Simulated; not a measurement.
Method: DFT PBE, scalar-relativistic, plane waves, PAW. Settings: cutoff 420 eV, Γ-centred meshes spaced at most about 0.3 Å⁻¹, and about 0.25 Å⁻¹ or finer for metals (2π included), Gaussian smearing. No spin polarisation.

Each guess is relaxed in cell and atoms at zero pressure, on a coarse mesh first where it starts far from rest and then on a converged one. The steps can't lower the symmetry of the start, but it can rise. Energies are static (0 K, no zero-point motion).

Two unrelaxed guesses for SnGe2:

A.

```cif
data_structure
_symmetry_space_group_name_H-M 'Fmmm'
_symmetry_Int_Tables_number 69
_cell_length_a 4.3382
_cell_length_b 4.5257
_cell_length_c 13.5771
_cell_angle_alpha 90.000
_cell_angle_beta 90.000
_cell_angle_gamma 90.000
_cell_volume 266.56
loop_
_atom_site_label
_atom_site_type_symbol
_atom_site_symmetry_multiplicity
_atom_site_Wyckoff_symbol
_atom_site_fract_x
_atom_site_fract_y
_atom_site_fract_z
_atom_site_occupancy
Sn1 Sn 4 a 0.00000 0.00000 0.00000 1
Ge1 Ge 8 i 0.50000 0.00000 0.16667 1
```

B.

```cif
data_structure
_symmetry_space_group_name_H-M 'P-3m1'
_symmetry_Int_Tables_number 164
_cell_length_a 3.1553
_cell_length_b 3.1553
_cell_length_c 7.7289
_cell_angle_alpha 90.000
_cell_angle_beta 90.000
_cell_angle_gamma 120.000
_cell_volume 66.64
loop_
_atom_site_label
_atom_site_type_symbol
_atom_site_symmetry_multiplicity
_atom_site_Wyckoff_symbol
_atom_site_fract_x
_atom_site_fract_y
_atom_site_fract_z
_atom_site_occupancy
Sn1 Sn 1 b 0.00000 0.00000 0.50000 1
Ge1 Ge 2 d 0.66667 0.33333 0.83333 1
```

Question: Do they relax into the same structure? If not, which is lower?

Answer: No. A ends lower, by 26 meV/atom. A: Fmmm at 22.2 Å³/atom → I4/mmm (MoSi2 (C11b) type) at 22.0 Å³/atom; B: P-3m1 at 22.2 Å³/atom → P-3m1 at 22.8 Å³/atom. Counting Ge atoms around Sn (those within 1.25 times the shortest such distance or 1.15 times the sum of covalent radii, 1.27 where that leaves under three; the shortest distance is added where it exceeds 1.18 times the sum of covalent radii), the end of A has Sn 10 from 3.2 Å and the end of B has Sn 6 from 3.3 Å. End of A. Conventional cell: a = 3.462 Å, c = 11.020 Å. Sn is surrounded by 8 Ge at 3.20 Å, 2 Ge at 3.45 Å and 4 Sn at 3.46 Å; Ge is surrounded by 4 Ge at 2.82 Å, 4 Sn at 3.20 Å, 1 Sn at 3.45 Å and 4 Ge at 3.46 Å. End of B. Conventional cell: a = 3.238 Å, c = 7.539 Å. Sn is surrounded by 6 Sn at 3.24 Å and 6 Ge at 3.30 Å; Ge has 3 Ge at 2.81 Å, 6 Ge at 3.24 Å and 3 Sn at 3.30 Å.

Cells without such a test can be saddle points. Shaken at random and relaxed again, the end of B falls into a cell with space group P2_1/m (No. 11), 70 meV/atom lower, so it is a saddle point or a shallow minimum. Neither end is the lowest form computed: that has Sn and Ge ordered on diamond sites, space group P-3m1 (No. 164) and lies 197 meV/atom below the better end. Even the lowest of the cells shown lies +0.24 eV/atom against the elements. For metals, differences of a few meV/atom aren't resolved. Some candidate types were left out of the draw beforehand, so a known form may be missing.
